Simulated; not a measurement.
## B₆N: competing structures

Method: DFT PBE, scalar-relativistic, plane waves, PAW. All cells share a 420 eV cutoff and Γ-centred k meshes spaced at most about 0.3 Å⁻¹ (about 0.25 or finer for metals, 2π included). No spin polarisation.

Formation energies are uncorrected and refer to the elements' standard structures at the same level (N₂ as a molecule).

All energies are static (0 K, no zero-point motion). The comparison covers the computed candidates alone.

Invented guesses were relaxed alike, and ends that match in structure were merged. ΔE counts from the first row. Coordination counts B atoms around N (those within 1.25 times the shortest such distance or 1.15 times the sum of covalent radii). The ends were matched against large subsets of the Crystallography Open Database and the Materials Project, so a missing match doesn't prove that a structure is unreported.

```csv
#,reached from,type and space group,atoms,Å³/atom,coordination,ΔE (meV/atom),gap on mesh (eV),in databases
1,a cell proposed by chemical analogy,R-3m (No. 166),14,7.5,N 3,0,0.00,no match
2,random cell,P6/mmm (No. 191),7,7.2,N 2,568,0.00,no match
3,random cell,P-1 (No. 2),7,9.6,N 2,630,0.00,no match
```

The lowest: Space group R-3m (No. 166), trigonal, a = 5.442 Å, c = 12.229 Å. B on its first site is surrounded by 1 N at 1.48 Å and 5 B at 1.79–1.81 Å; around B on its second site lie 1 B at 1.69 Å and 5 B at 1.80–1.82 Å; N is surrounded by 3 B at 1.48 Å. Its energy over the elements is −0.33 eV/atom. It lies below the elements, which doesn't yet make it stable against other compounds or structures. An observed structure of this formula, if there is one, may be missing.

```cif
data_structure
_symmetry_space_group_name_H-M 'R-3m:H'
_symmetry_Int_Tables_number 166
_cell_length_a 5.4419
_cell_length_b 5.4419
_cell_length_c 12.2290
_cell_angle_alpha 90.000
_cell_angle_beta 90.000
_cell_angle_gamma 120.000
_cell_volume 313.63
loop_
_atom_site_label
_atom_site_type_symbol
_atom_site_symmetry_multiplicity
_atom_site_Wyckoff_symbol
_atom_site_fract_x
_atom_site_fract_y
_atom_site_fract_z
_atom_site_occupancy
B1 B 18 h 0.64507 0.82254 0.02590 1
B2 B 18 h 0.22193 0.77807 0.77910 1
N1 N 6 c 0.33333 0.66667 0.03958 1
```

The second: Space group P6/mmm (No. 191), hexagonal, a = 3.006 Å, c = 6.454 Å. B on a site of symmetry 6mm is surrounded by 1 N at 1.34 Å and 6 B at 1.98 Å; B on a site of symmetry 3m has 3 B at 1.74 Å, 1 B at 1.84 Å and 3 B at 1.98 Å; N is surrounded by 2 B at 1.34 Å. Counting B atoms around N, the first has N 3 and the second has N 2. The first holds B–B bonds in all directions (shortest 1.69 Å); the second holds B–B nets (shortest 1.74 Å). Cells relaxed within their symmetry can be saddle points.

```cif
data_structure
_symmetry_space_group_name_H-M 'P6/mmm'
_symmetry_Int_Tables_number 191
_cell_length_a 3.0055
_cell_length_b 3.0055
_cell_length_c 6.4540
_cell_angle_alpha 90.000
_cell_angle_beta 90.000
_cell_angle_gamma 120.000
_cell_volume 50.49
loop_
_atom_site_label
_atom_site_type_symbol
_atom_site_symmetry_multiplicity
_atom_site_Wyckoff_symbol
_atom_site_fract_x
_atom_site_fract_y
_atom_site_fract_z
_atom_site_occupancy
B1 B 2 e 0.00000 0.00000 0.79195 1
B2 B 4 h 0.33333 0.66667 0.64271 1
N1 N 1 a 0.00000 0.00000 0.00000 1
```

Some candidate types were left out of the draw beforehand, so a known form may be missing.
